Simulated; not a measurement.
input.yaml

```yaml
crystal:
  lattice:
    - [3.4014029632, 0.0, 0.0]
    - [-1.7007014816, 2.9457013746, 0.0]
    - [0.0, 0.0, 5.4430041633]
  atoms:
    - { symbol: Tl, position: [0.3333333333, 0.6666666667, 0.25] }
    - { symbol: Tl, position: [0.6666666667, 0.3333333333, 0.75] }
hamiltonian:
  xc: lda
  pseudopotentials:
    kind: paw
    paw:
      Tl: "pseudopotentials/Tl.paw"
basis:
  ecutwfc: 420
  fft_grid_basis: typed
kpoints:
  mp_grid: { grid: [3, 3, 2], shift: [0, 0, 0] }
magnetization:
  spin_polarized: false
scf:
  occupations: { method: fermi_dirac, width: 0.1 }
  lower_state_search: "off"
output:
  stress: true
```

Terminal output

```
Warning: the record states the generating functional pbe (its physics header spells it `PBE`), which answers neither for hamiltonian.xc's functional nor for the lda family's — results may be inconsistent (PPs are generated against a specific XC)
Engine: dft, aarch64-unknown-linux-gnu
Pseudopotentials: kind: paw
Pseudopotential: Tl, paw, valence charge 13, recommended cutoff 420 eV (normal) 
Functional definition: SPW92
  exchange = slater_x
  correlation = pw_c
Crystal: 2 atoms, lattice volume = 54.536 Å³
Basis set: ecut = 420 eV, 1087 PW (Γ)
Bands: 17, of which v1, the nominal top of the filled ones, is band 13 counted from 1 (12 counted from 0)
Symmetry: 24 space group operations
Space group: P63/mmc (ITA 194), of the structure as read, at distance tolerance 3.8e-5 Å
k-points: 6 of 18
Non-local potential: Tl, projectors of the file, l = 0: 2, l = 1: 2, l = 2: 2, l = 3: 1
PAW form: soft (Blöchl's): semilocal exchange-correlation on the pseudo side does not see the compensation charge
PAW frozen core: Tl, regenerated for the run's functional, and the local potential with it (the file was generated under x = pbe(κ = 0.804, μ = 0.2195149727645171), c = pbe(β = 0.06672455060314922))
PAW one-centre angular grid: Tl, 590 points (default); XC on 64 Gauss nodes
Initial density: superposition of atomic densities (neutral atoms: chi_scale 0, normalization atom), corrected by the library's trained network
Initial wavefunctions: pseudopotential atomic-orbital guess
Functional: x = slater, c = lda
SCF iter   1: F=—  HF=-22292.516201 eV  |F-HF|=—  |Δ(HF+E_count)|=         —  Δρ=7.07e-3  dr2=4.12e-2  ethr=1.77e-3  ⟨swp⟩=6.2  Hψ=509  notcnv=0
SCF iter   2: F=—  HF=-22292.497909 eV  |F-HF|=—  |Δ(HF+E_count)|=   1.83e-2  Δρ=2.59e-3  dr2=4.77e-3  ethr=1.58e-4  ⟨swp⟩=2.0  Hψ=227  notcnv=0
SCF iter   3: F=—  HF=-22292.496225 eV  |F-HF|=—  |Δ(HF+E_count)|=   1.68e-3  Δρ=4.87e-4  dr2=1.24e-4  ethr=1.84e-5  ⟨swp⟩=2.0  Hψ=139  notcnv=0
SCF iter   4: F=—  HF=-22292.496186 eV  |F-HF|=—  |Δ(HF+E_count)|=   3.88e-5  Δρ=1.38e-4  dr2=4.67e-6  ethr=4.76e-7  ⟨swp⟩=2.0  Hψ=178  notcnv=0
SCF iter   5: F=—  HF=-22292.496191 eV  |F-HF|=—  |Δ(HF+E_count)|=   5.01e-6  Δρ=7.80e-6  dr2=3.46e-8  ethr=1.79e-8  ⟨swp⟩=2.8  Hψ=183  notcnv=0
SCF iter   6: F=-22292.496191 eV  HF=-22292.496191 eV  |F-HF|=1.46e-11  |Δ(HF+E_count)|=   1.23e-8  Δρ=1.20e-6  dr2=2.36e-10  ethr=1.33e-10  ⟨swp⟩=1.8  Hψ=324  notcnv=0
SCF 1 converged in 6 iterations: F = -22292.496191 eV  dr2 = 2.36e-10
SCF converged after 6 iterations
Free energy (F): -22292.496191 eV
Harris-Foulkes:  -22292.496191 eV  (|F-HF|=1.46e-11)
Internal energy: -22292.433191 eV  (E = F + TS)
E sigma→0 (E₀):  -22292.464691 eV
Entropy (-TS):   -0.063001 eV (-31.500 meV/atom)
Fermi energy:    10.638602 eV
--- Per-component energies (eV) ---
  E_band       = 24.222767
  E_kinetic    = 669.041466
  E_local      = -1698.176699  (includes V_loc(G=0)·N_el)
  E_nonlocal   = 642.897186
  E_hartree    = 624.459022
  E_xc         = -457.278038
  E_vxc        = -285.589702  (∫ρ·V_xc dr)
  E_paw        = -19738.126651  (= ΣΔE_a)
  E_vpaw       = -552.867500  (= ΣTr[D̂ρ^β])
  E_aug_tail   = 0.000065  (compensation charges beyond the density's cutoff)
  E_ewald      = -2334.966419
  E_core_change = -0.283122  (= ΣΔE_core)
  E_smearing   = -0.063001  (= −TS)
  E_closure    = 0.000000  (closes the sum)
  Σ components = -22292.496191   (vs F -22292.496191, Δ=0.00e0)
--- Stress (GPa, compression-positive) ---
       -0.027471       0.000000       0.000000
        0.000000      -0.027471       0.000000
        0.000000       0.000000      -0.261454
  P = ⅓ Tr σ = -0.1055 GPa (-1.055 kbar)
```

Launched by

```sh
dft run input.yaml --threads 2 --pin off --max-ram 5120MiB --backend cpu --events-out ev --progress --plain --runs-dir out
```

On 2 threads of Arm Neoverse V1 (shared host) this took about 0.39 s of wall time and 0.57 s of CPU time, with 0.26 GiB at the peak.
